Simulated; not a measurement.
**The perfect (9,0) C nanotube**

What gap, if any, does the (9,0) C nanotube have, and how does it change under strain?

Program: an electronic-structure code. Level of theory: DFT PBE, plane waves, PAW; relaxation of a wire's period, in the first sound run; inputs show where later runs differ. Results are calculated unless marked as measured.

### Step 1. Starting point

The cell holds 36 atoms: 36 C. Cell: a = 13.846 Å, b = 13.739 Å, c = 4.260 Å, α = 90.0°, β = 90.0°, γ = 90.0°. Vacuum lies along a and b. The structure's axis is c.

### Step 2. Relaxation of atoms and period

Band widths follow the bond lengths, so the wire is relaxed first. The atoms and the third cell vector are free; the box across stays fixed as vacuum. A Fermi-Dirac smearing is set since the result may be a metal. The pressure printed is a third of the stress's trace over the whole box, vacuum included; only the stress along the axis is relaxed.

input.yaml reads:

```yaml
crystal:
  lattice:
    - [13.846, 0.0, 0.0]
    - [0.0, 13.739, 0.0]
    - [0.0, 0.0, 4.26]
  atoms:
    - { symbol: C, position: [0.260902961, 0.587699512, 0.0] }
    - { symbol: C, position: [0.260902961, 0.412296046, 0.0] }
    - { symbol: C, position: [0.37277884, 0.722066362, 0.0] }
    - { symbol: C, position: [0.37277884, 0.277929196, 0.0] }
    - { symbol: C, position: [0.544182632, 0.752524854, 0.0] }
    - { symbol: C, position: [0.544182632, 0.247470704, 0.0] }
    - { symbol: C, position: [0.694912597, 0.664823121, 0.0] }
    - { symbol: C, position: [0.694912597, 0.335172437, 0.0] }
    - { symbol: C, position: [0.754440509, 0.499997779, 0.0] }
    - { symbol: C, position: [0.260902961, 0.587699512, 0.333333333] }
    - { symbol: C, position: [0.260902961, 0.412296046, 0.333333333] }
    - { symbol: C, position: [0.37277884, 0.722066362, 0.333333333] }
    - { symbol: C, position: [0.37277884, 0.277929196, 0.333333333] }
    - { symbol: C, position: [0.544182632, 0.752524854, 0.333333333] }
    - { symbol: C, position: [0.544182632, 0.247470704, 0.333333333] }
    - { symbol: C, position: [0.694912597, 0.664823121, 0.333333333] }
    - { symbol: C, position: [0.694912597, 0.335172437, 0.333333333] }
    - { symbol: C, position: [0.754440509, 0.499997779, 0.333333333] }
    - { symbol: C, position: [0.245558284, 0.499997779, 0.5] }
    - { symbol: C, position: [0.305086196, 0.664823121, 0.5] }
    - { symbol: C, position: [0.305086196, 0.335172437, 0.5] }
    - { symbol: C, position: [0.455816161, 0.752524854, 0.5] }
    - { symbol: C, position: [0.455816161, 0.247470704, 0.5] }
    - { symbol: C, position: [0.627219953, 0.722066362, 0.5] }
    - { symbol: C, position: [0.627219953, 0.277929196, 0.5] }
    - { symbol: C, position: [0.739095832, 0.587699512, 0.5] }
    - { symbol: C, position: [0.739095832, 0.412296046, 0.5] }
    - { symbol: C, position: [0.245558284, 0.499997779, 0.833333333] }
    - { symbol: C, position: [0.305086196, 0.664823121, 0.833333333] }
    - { symbol: C, position: [0.305086196, 0.335172437, 0.833333333] }
    - { symbol: C, position: [0.455816161, 0.752524854, 0.833333333] }
    - { symbol: C, position: [0.455816161, 0.247470704, 0.833333333] }
    - { symbol: C, position: [0.627219953, 0.722066362, 0.833333333] }
    - { symbol: C, position: [0.627219953, 0.277929196, 0.833333333] }
    - { symbol: C, position: [0.739095832, 0.587699512, 0.833333333] }
    - { symbol: C, position: [0.739095832, 0.412296046, 0.833333333] }
kpoints:
  mp_grid: { grid: [1, 1, 19] }
scf:
  occupations: { method: fermi_dirac, width: 0.05 }
hamiltonian:
  xc: pbe
relax:
  cell: { fix: [a, b, alpha, beta, gamma] }
  max_steps: 45
  f_tol: 0.03
```

Started as:

```sh
$ dft run input.yaml --threads 4 --pin off --max-ram 16384MiB --backend cpu --events-out ev --progress --plain --runs-dir out
```

Numbers of over 12 decimals in the logs are rounded to 6 here.

The log of the run:

```text
Engine: dft, aarch64-unknown-linux-gnu
Pseudopotentials: kind: paw
Pseudopotential: C, paw, valence charge 4, recommended cutoff 420 eV (normal), C.paw
Functional definition: PBE
  parameter kappa = 0.804
  parameter beta = 0.066725
  exchange = pbe_x(kappa = kappa, mu = beta*pi^2/3)
  correlation = pbe_c(beta = beta)
Crystal: 36 atoms, lattice volume = 810.381 Å³
Basis set: ecut = 420 eV, 15797 PW (Γ), exchange–correlation on 192×192×60 points (8 copies of the dense FFT grid, shifted against one another)
Bands: 108, of which v1, the nominal top of the filled ones, is band 72 counted from 1 (71 counted from 0)
Symmetry: 8 space group operations
Space group: Pmma (ITA 51), of the structure as read, at distance tolerance 9.3e-5 Å
k-points: 10 of 19
Non-local potential: C, projectors of the file, l = 0: 2, l = 1: 2, l = 2: 1
PAW form: soft (Blöchl's): semilocal exchange-correlation on the pseudo side does not see the compensation charge
PAW one-centre angular grid: C, 110 points (default); XC on 64 Gauss nodes
Initial density: superposition of atomic densities (neutral atoms: chi_scale 0, normalization atom), corrected by the library's trained network
Initial wavefunctions: pseudopotential atomic-orbital guess
Functional: x = pbe(κ = 0.804, μ = 0.219515), c = pbe(β = 0.066725)
SCF iter   1: F=—  HF=-9027.955872 eV  |F-HF|=—  |Δ(HF+E_count)|=         —  Δρ=2.79e-3  dr2=5.04e-2  ethr=1.77e-3  ⟨swp⟩=12.9  Hψ=7457  notcnv=0  defer=137
preconditioner: auto → LDOS  [metal: Δε(μ)=0.089 eV  Ē_g=14.337 eV  σ=0.050 eV  W_gap=0.42  n_scr=126 (ndim 8)  ℏωp=15.7 eV  f_vac=0.579  D(μ)=1.73/eV (n_scr^D=4)  β→1.0]
SCF iter   2: F=—  HF=-9028.001858 eV  |F-HF|=—  |Δ(HF+E_count)|=   4.60e-2  Δρ=1.08e-3  dr2=4.78e-2  ethr=3.50e-5  ⟨swp⟩=3.9  Hψ=2614  notcnv=0  defer=265
SCF iter   3: F=—  HF=-9027.988623 eV  |F-HF|=—  |Δ(HF+E_count)|=   1.32e-2  Δρ=4.90e-4  dr2=6.23e-3  ethr=3.32e-5  ⟨swp⟩=2.3  Hψ=1447  notcnv=0  defer=265
SCF iter   4: F=—  HF=-9027.988231 eV  |F-HF|=—  |Δ(HF+E_count)|=   3.91e-4  Δρ=1.05e-4  dr2=2.62e-4  ethr=4.33e-6  ⟨swp⟩=2.3  Hψ=1336  notcnv=0  defer=265
SCF iter   5: F=—  HF=-9027.988226 eV  |F-HF|=—  |Δ(HF+E_count)|=   4.92e-6  Δρ=1.72e-5  dr2=6.39e-6  ethr=1.82e-7  ⟨swp⟩=2.0  Hψ=1527  notcnv=0  defer=265
SCF iter   6: F=—  HF=-9027.988378 eV  |F-HF|=—  |Δ(HF+E_count)|=   1.52e-4  Δρ=2.25e-6  dr2=9.53e-8  ethr=6.94e-11  ⟨swp⟩=4.0  Hψ=4590  notcnv=0
SCF iter   7: F=-9027.988378 eV  HF=-9027.988378 eV  |F-HF|=2.22e-9  |Δ(HF+E_count)|=   1.20e-8  Δρ=6.02e-7  dr2=3.66e-9  ethr=6.62e-11  ⟨swp⟩=3.0  Hψ=3196  notcnv=0
SCF 1 converged in 7 iterations: F = -9027.988378 eV  dr2 = 3.66e-9
  greatest PAW one-centre occupation: 0.675 electrons in one spin orbital (limit 2), on the C atom at site 29 (counted from 0), in its partial waves of l = 0
relax step   1: F+E_penalty+E_count = -9027.98837818 eV  Δ(F+E_penalty+E_count) = +0.000e0 eV  max|allowed force component| = 2.558e-1 eV/Å  Δτ_max = 0.0000 Å  P = +2.563 GPa  Ω = 810.381 Å³  fix = [a, b, alpha, beta, gamma]  reactions: a +2.813, b +2.811 GPa  (7 SCF iters, dr2 threshold 1.00e-7 eV, accepted)
Crystal: 36 atoms, lattice volume = 811.692 Å³
Basis set: ecut = 420 eV, 15833 PW (Γ), exchange–correlation on 192×192×60 points (8 copies of the dense FFT grid, shifted against one another)
Initial density: handed on by an earlier stage of this run
Initial wavefunctions: those handed on with the density
iter 1 solved again at ethr=2.98e-4 eV; its pass at ethr=3.10e-3 eV (dr2=4.29e-1 eV) is discarded
SCF iter   1: F=—  HF=-9028.291116 eV  |F-HF|=—  |Δ(HF+E_count)|=         —  Δρ=7.67e-3  dr2=4.19e-1  ethr=2.98e-4  ⟨swp⟩=6.5  Hψ=4711  notcnv=0  defer=1
preconditioner: auto → LDOS  [metal: Δε(μ)=0.006 eV  Ē_g=14.119 eV  σ=0.050 eV  W_gap=0.03  n_scr=126 (ndim 8)  ℏωp=15.6 eV  f_vac=0.576  D(μ)=2.11/eV (n_scr^D=8)  β→1.0]
SCF iter   2: F=—  HF=-9028.350733 eV  |F-HF|=—  |Δ(HF+E_count)|=   5.96e-2  Δρ=4.75e-3  dr2=6.25e-1  ethr=2.91e-4  ⟨swp⟩=6.5  Hψ=3263  notcnv=0  defer=22
SCF iter   3: F=—  HF=-9028.167842 eV  |F-HF|=—  |Δ(HF+E_count)|=   1.83e-1  Δρ=6.73e-4  dr2=3.68e-3  ethr=2.91e-4  ⟨swp⟩=3.1  Hψ=1895  notcnv=0  defer=221
SCF iter   4: F=—  HF=-9028.166919 eV  |F-HF|=—  |Δ(HF+E_count)|=   9.23e-4  Δρ=1.00e-4  dr2=2.05e-5  ethr=2.56e-6  ⟨swp⟩=2.0  Hψ=1541  notcnv=0  defer=225
SCF iter   5: F=—  HF=-9028.167008 eV  |F-HF|=—  |Δ(HF+E_count)|=   8.86e-5  Δρ=7.76e-6  dr2=1.14e-6  ethr=2.50e-9  ⟨swp⟩=5.0  Hψ=3833  notcnv=0
SCF iter   6: F=-9028.167007 eV  HF=-9028.167007 eV  |F-HF|=3.44e-8  |Δ(HF+E_count)|=   1.35e-7  Δρ=1.93e-6  dr2=4.69e-8  ethr=7.93e-10  ⟨swp⟩=2.0  Hψ=3156  notcnv=0
SCF 2 converged in 6 iterations: F = -9028.167007 eV  dr2 = 4.69e-8
  greatest PAW one-centre occupation: 0.672 electrons in one spin orbital (limit 2), on the C atom at site 28 (counted from 0), in its partial waves of l = 0
relax step   2: F+E_penalty+E_count = -9028.16700733 eV  Δ(F+E_penalty+E_count) = -1.786e-1 eV  max|allowed force component| = 2.206e-1 eV/Å  Δτ_max = 0.0319 Å  P = +0.819 GPa  Ω = 811.692 Å³  energy of the carried Pulay correction = -1.764e-3 eV  fix = [a, b, alpha, beta, gamma]  reactions: a +0.941, b +0.939 GPa  (6 SCF iters, dr2 threshold 3.60e-6 eV, accepted)
Crystal: 36 atoms, lattice volume = 812.410 Å³
Basis set: ecut = 420 eV, 15857 PW (Γ), exchange–correlation on 192×192×60 points (8 copies of the dense FFT grid, shifted against one another)
iter 1 solved again at ethr=6.24e-5 eV; its pass at ethr=3.10e-3 eV (dr2=8.99e-2 eV) is discarded
SCF iter   1: F=—  HF=-9028.224152 eV  |F-HF|=—  |Δ(HF+E_count)|=         —  Δρ=3.66e-3  dr2=9.58e-2  ethr=6.24e-5  ⟨swp⟩=4.8  Hψ=4327  notcnv=0
preconditioner: auto → LDOS  [metal: Δε(μ)=0.072 eV  Ē_g=14.110 eV  σ=0.050 eV  W_gap=0.35  n_scr=126 (ndim 8)  ℏωp=15.6 eV  f_vac=0.575  D(μ)=1.84/eV (n_scr^D=4)  β→1.0]
SCF iter   2: F=—  HF=-9028.240109 eV  |F-HF|=—  |Δ(HF+E_count)|=   1.60e-2  Δρ=2.32e-3  dr2=1.53e-1  ethr=6.24e-5  ⟨swp⟩=5.8  Hψ=3069  notcnv=0
SCF iter   3: F=—  HF=-9028.195243 eV  |F-HF|=—  |Δ(HF+E_count)|=   4.49e-2  Δρ=3.04e-4  dr2=5.84e-4  ethr=6.24e-5  ⟨swp⟩=3.1  Hψ=1977  notcnv=0  defer=32
SCF iter   4: F=—  HF=-9028.195188 eV  |F-HF|=—  |Δ(HF+E_count)|=   5.46e-5  Δρ=5.14e-5  dr2=5.19e-6  ethr=4.06e-7  ⟨swp⟩=2.0  Hψ=1795  notcnv=0  defer=32
SCF iter   5: F=-9028.195193 eV  HF=-9028.195193 eV  |F-HF|=2.51e-8  |Δ(HF+E_count)|=   4.55e-6  Δρ=4.45e-6  dr2=1.33e-7  ethr=2.11e-9  ⟨swp⟩=4.1  Hψ=3285  notcnv=0
SCF 3 converged in 5 iterations: F = -9028.195193 eV  dr2 = 1.33e-7
[...]
eigensolver tolerance schedule: the retry pair's looser diagonalisation over-reported the residual by 4717.76 of it (diagonalisation noise at 1.83 of the residual, at the tolerance the schedule requests for it); recorded, not acted on — ethr = c·dr2/N_el stays at c = 1.0e-1
preconditioner: auto → LDOS  [metal: Δε(μ)=0.102 eV  Ē_g=14.145 eV  σ=0.050 eV  W_gap=0.47  n_scr=126 (ndim 8)  ℏωp=15.6 eV  f_vac=0.574  D(μ)=1.62/eV (n_scr^D=4)  β→1.0]
SCF iter   2: F=—  HF=-9028.199904 eV  |F-HF|=—  |Δ(HF+E_count)|=   1.07e-4  Δρ=2.03e-6  dr2=1.43e-8  ethr=9.00e-11  ⟨swp⟩=3.7  Hψ=2885  notcnv=0  defer=9
SCF iter   3: F=—  HF=-9028.199904 eV  |F-HF|=—  |Δ(HF+E_count)|=   4.23e-9  Δρ=4.96e-7  dr2=2.73e-9  ethr=9.92e-12  ⟨swp⟩=2.0  Hψ=1415  notcnv=0  defer=9
SCF iter   4: F=—  HF=-9028.199904 eV  |F-HF|=—  |Δ(HF+E_count)|=   3.80e-9  Δρ=1.55e-7  dr2=5.63e-10  ethr=1.90e-12  ⟨swp⟩=2.0  Hψ=1470  notcnv=0  defer=9
SCF iter   5: F=-9028.199904 eV  HF=-9028.199904 eV  |F-HF|=1.38e-10  |Δ(HF+E_count)|=  1.89e-10  Δρ=6.82e-8  dr2=1.00e-10  ethr=1.00e-12  ⟨swp⟩=4.0  Hψ=3081  notcnv=0
SCF 5 converged in 5 iterations: F = -9028.199904 eV  dr2 = 1.00e-10
relax step   5: F+E_penalty+E_count = -9028.19990354 eV  Δ(F+E_penalty+E_count) = -2.426e-3 eV  max|allowed force component| = 6.885e-3 eV/Å  Δτ_max = 0.0000 Å  P = -0.009 GPa  Ω = 812.249 Å³  fix = [a, b, alpha, beta, gamma]  reactions: a -0.006, b -0.010 GPa  stress off target by 1.10e-2 GPa on what of the cell is left free  SCF on the basis re-selected at this cell (its energy is not comparable with the rows above)  (5 SCF iters)
basis re-selected at this cell: Δ(F+E_penalty+E_count) = -2.426e-3 eV, ΔP = +0.006 GPa vs the last step (what re-selecting the basis moved, of the pressure what is left beyond the Pulay correction that the steps carried, after the strain that the cell walked since its last selection, with what the two solves' SCF thresholds leave and, on support functions, any second-order correction that the steps lacked; it is no m [...]
SCF converged after 5 iterations
Free energy (F): -9028.199904 eV
Harris-Foulkes:  -9028.199904 eV  (|F-HF|=1.38e-10)
Internal energy: -9028.187681 eV  (E = F + TS)
E sigma→0 (E₀):  -9028.193792 eV
Entropy (-TS):   -0.012223 eV (-0.340 meV/atom)
Fermi energy:    0.219408 eV
--- Per-component energies (eV) ---
  E_band       = -1300.935975
  E_kinetic    = 3265.245052
  E_local      = -28673.658087  (includes V_loc(G=0)·N_el)
  E_nonlocal   = 981.159119
  E_hartree    = 12752.292657
  E_xc         = -1724.327869
  E_vxc        = -2134.500386  (∫ρ·V_xc dr)
  E_paw        = -3575.448113  (= ΣΔE_a)
  E_vpaw       = -243.767580  (= ΣTr[D̂ρ^β])
  E_aug_tail   = 0.000275  (compensation charges beyond the density's cutoff)
  E_ewald      = 7946.549285
  E_smearing   = -0.012223  (= −TS)
  E_closure    = -0.000000  (closes the sum)
  Σ components = -9028.199904   (vs F -9028.199904, Δ=0.00e0)
--- Forces (eV/Å), atoms counted from 1 ---
  atom   1  C      0.00048735    -0.00012081    -0.00653334
  atom   2  C      0.00048735     0.00012081    -0.00653334
  atom   3  C      0.00032401    -0.00048525    -0.00671721
  atom   4  C      0.00032401     0.00048525    -0.00671721
  atom   5  C      0.00002445    -0.00054492    -0.00665250
  atom   6  C      0.00002445     0.00054492    -0.00665250
  atom   7  C     -0.00044603    -0.00024034    -0.00670187
  atom   8  C     -0.00044603     0.00024034    -0.00670187
  atom   9  C     -0.00050282    -0.00000000    -0.00688535
  atom  10  C      0.00048735    -0.00012081     0.00653334
  atom  11  C      0.00048735     0.00012081     0.00653334
  atom  12  C      0.00032401    -0.00048525     0.00671721
  atom  13  C      0.00032401     0.00048525     0.00671721
  atom  14  C      0.00002445    -0.00054492     0.00665250
  atom  15  C      0.00002445     0.00054492     0.00665250
  atom  16  C     -0.00044603    -0.00024034     0.00670187
  atom  17  C     -0.00044603     0.00024034     0.00670187
  atom  18  C     -0.00050282     0.00000000     0.00688535
  atom  19  C      0.00050282    -0.00000000    -0.00688535
  atom  20  C      0.00044603    -0.00024034    -0.00670187
  atom  21  C      0.00044603     0.00024034    -0.00670187
  atom  22  C     -0.00002445    -0.00054492    -0.00665250
  atom  23  C     -0.00002445     0.00054492    -0.00665250
  atom  24  C     -0.00032401    -0.00048525    -0.00671721
  atom  25  C     -0.00032401     0.00048525    -0.00671721
  atom  26  C     -0.00048735    -0.00012081    -0.00653334
  atom  27  C     -0.00048735     0.00012081    -0.00653334
  atom  28  C      0.00050282     0.00000000     0.00688535
  atom  29  C      0.00044603    -0.00024034     0.00670187
  atom  30  C      0.00044603     0.00024034     0.00670187
  atom  31  C     -0.00002445    -0.00054492     0.00665250
  atom  32  C     -0.00002445     0.00054492     0.00665250
  atom  33  C     -0.00032401    -0.00048525     0.00671721
  atom  34  C     -0.00032401     0.00048525     0.00671721
  atom  35  C     -0.00048735    -0.00012081     0.00653334
  atom  36  C     -0.00048735     0.00012081     0.00653334
  max |Σ_I F_I| component: 2.60e-18 eV/Å
--- Stress (GPa, compression-positive) ---
       -0.005909       0.000000       0.000000
        0.000000      -0.010246       0.000000
        0.000000       0.000000      -0.010987
  P = ⅓ Tr σ = -0.0090 GPa (-0.090 kbar)
--- Relaxed structure (4 steps of the walk, 4 accepted, 1 SCFs on fresh bases) ---
  F+E_penalty+E_count = -9028.19990354 eV   max|allowed force component| = 6.885e-3 eV/Å   (the final SCF, on the basis selected at the relaxed cell)
  cell:  # Å, volume = 812.2488 Å³
    - [13.846, 0.0, 0.0]
    - [0.0, 13.739, 0.0]
    - [0.0, 0.0, 4.269821]
  atoms:
    - { symbol: C, position: [0.257647, 0.588897, 0.000473985] }
    - { symbol: C, position: [0.257647, 0.411099, 0.000473985] }
    - { symbol: C, position: [0.371041, 0.725105, 0.000481504] }
    - { symbol: C, position: [0.371041, 0.274891, 0.000481504] }
    - { symbol: C, position: [0.544784, 0.755976, 0.000473794] }
    - { symbol: C, position: [0.544784, 0.244020, 0.000473794] }
    - { symbol: C, position: [0.697567, 0.667071, 0.00047473] }
    - { symbol: C, position: [0.697567, 0.332925, 0.00047473] }
    - { symbol: C, position: [0.757910, 0.499997779, 0.000482381] }
    - { symbol: C, position: [0.257647, 0.588897, 0.332859] }
    - { symbol: C, position: [0.257647, 0.411099, 0.332859] }
    - { symbol: C, position: [0.371041, 0.725105, 0.332852] }
    - { symbol: C, position: [0.371041, 0.274891, 0.332852] }
    - { symbol: C, position: [0.544784, 0.755976, 0.332860] }
    - { symbol: C, position: [0.544784, 0.244020, 0.332860] }
    - { symbol: C, position: [0.697567, 0.667071, 0.332859] }
    - { symbol: C, position: [0.697567, 0.332925, 0.332859] }
    - { symbol: C, position: [0.757910, 0.499997779, 0.332851] }
    - { symbol: C, position: [0.242089, 0.499997779, 0.500482] }
    - { symbol: C, position: [0.302432, 0.667071, 0.500475] }
    - { symbol: C, position: [0.302432, 0.332925, 0.500475] }
    - { symbol: C, position: [0.455215, 0.755976, 0.500474] }
    - { symbol: C, position: [0.455215, 0.244020, 0.500474] }
    - { symbol: C, position: [0.628957, 0.725105, 0.500482] }
    - { symbol: C, position: [0.628957, 0.274891, 0.500482] }
    - { symbol: C, position: [0.742352, 0.588897, 0.500474] }
    - { symbol: C, position: [0.742352, 0.411099, 0.500474] }
    - { symbol: C, position: [0.242089, 0.499997779, 0.832851] }
    - { symbol: C, position: [0.302432, 0.667071, 0.832859] }
    - { symbol: C, position: [0.302432, 0.332925, 0.832859] }
    - { symbol: C, position: [0.455215, 0.755976, 0.832860] }
    - { symbol: C, position: [0.455215, 0.244020, 0.832860] }
    - { symbol: C, position: [0.628957, 0.725105, 0.832852] }
    - { symbol: C, position: [0.628957, 0.274891, 0.832852] }
    - { symbol: C, position: [0.742352, 0.588897, 0.832859] }
    - { symbol: C, position: [0.742352, 0.411099, 0.832859] }
```

Elapsed: 2.9 min, on 4 threads of Arm Neoverse N1, shared host; peak memory 2.5 GiB.

The steps of the relaxation:

```csv
step,energy less that of the first step (eV),largest force component (eV/Å),pressure (GPa),volume (Å³)
1,0.0000,0.2558,2.56,810.38
2,-0.1786,0.2206,0.82,811.69
3,-0.2068,0.1022,0.00,812.41
4,-0.2091,0.0067,-0.01,812.25
5*,-0.2115,0.0069,-0.01,812.25
```

Relaxation steps marked * repeat the geometry before them on a plane-wave basis chosen anew for their cell, so energy and pressure can jump there.

Forces are held to the 8 operations that the run works with; a distortion that breaks them can't arise in this run.

```csv
cell as run,before,after,change
c (Å),4.260,4.270,+0.2 %
```

The atoms that moved most (Å, along periodic axes as changes of fractional coordinates times the final cell, across vacuum about the mean position):

```csv
atom,dx,dy,dz,length
C3,-0.024,0.042,0.002,0.048
C12,-0.024,0.042,-0.002,0.048
C24,0.024,0.042,0.002,0.048
C33,0.024,0.042,-0.002,0.048
C4,-0.024,-0.042,0.002,0.048
C13,-0.024,-0.042,-0.002,0.048
C34,0.024,-0.042,-0.002,0.048
C25,0.024,-0.042,0.002,0.048
```

Final coordinates:

```cif
data_structure
_symmetry_space_group_name_H-M 'P 1'
_symmetry_Int_Tables_number 1
_cell_length_a 13.8460
_cell_length_b 13.7390
_cell_length_c 4.2698
_cell_angle_alpha 90.000
_cell_angle_beta 90.000
_cell_angle_gamma 90.000
_cell_volume 812.25
loop_
_atom_site_label
_atom_site_type_symbol
_atom_site_fract_x
_atom_site_fract_y
_atom_site_fract_z
_atom_site_occupancy
C1 C 0.25765 0.58890 0.00047 1
C2 C 0.25765 0.41110 0.00047 1
C3 C 0.37104 0.72510 0.00048 1
C4 C 0.37104 0.27489 0.00048 1
C5 C 0.54478 0.75598 0.00047 1
C6 C 0.54478 0.24402 0.00047 1
C7 C 0.69757 0.66707 0.00047 1
C8 C 0.69757 0.33292 0.00047 1
C9 C 0.75791 0.50000 0.00048 1
C10 C 0.25765 0.58890 0.33286 1
C11 C 0.25765 0.41110 0.33286 1
C12 C 0.37104 0.72510 0.33285 1
C13 C 0.37104 0.27489 0.33285 1
C14 C 0.54478 0.75598 0.33286 1
C15 C 0.54478 0.24402 0.33286 1
C16 C 0.69757 0.66707 0.33286 1
C17 C 0.69757 0.33292 0.33286 1
C18 C 0.75791 0.50000 0.33285 1
C19 C 0.24209 0.50000 0.50048 1
C20 C 0.30243 0.66707 0.50047 1
C21 C 0.30243 0.33292 0.50047 1
C22 C 0.45521 0.75598 0.50047 1
C23 C 0.45521 0.24402 0.50047 1
C24 C 0.62896 0.72510 0.50048 1
C25 C 0.62896 0.27489 0.50048 1
C26 C 0.74235 0.58890 0.50047 1
C27 C 0.74235 0.41110 0.50047 1
C28 C 0.24209 0.50000 0.83285 1
C29 C 0.30243 0.66707 0.83286 1
C30 C 0.30243 0.33292 0.83286 1
C31 C 0.45521 0.75598 0.83286 1
C32 C 0.45521 0.24402 0.83286 1
C33 C 0.62896 0.72510 0.83285 1
C34 C 0.62896 0.27489 0.83285 1
C35 C 0.74235 0.58890 0.83286 1
C36 C 0.74235 0.41110 0.83286 1
```

This step gave:

```
energy at zero smearing    : -9028.1938 eV
cell length along the wire : 4.270 Å
```

The cell's length comes to 4.270 Å with spin left out.

[end of part 1 of 3]

[Logs are printed without paths, hosts, clocks, repeated set-up lines and the standing remarks that a program may print on its own settings, such as how far it seeks lower states.]

[Hosts, paths, dates, database ids (printed as entryN), source tags and the programs' standing remarks are cut or masked in the printed files.]
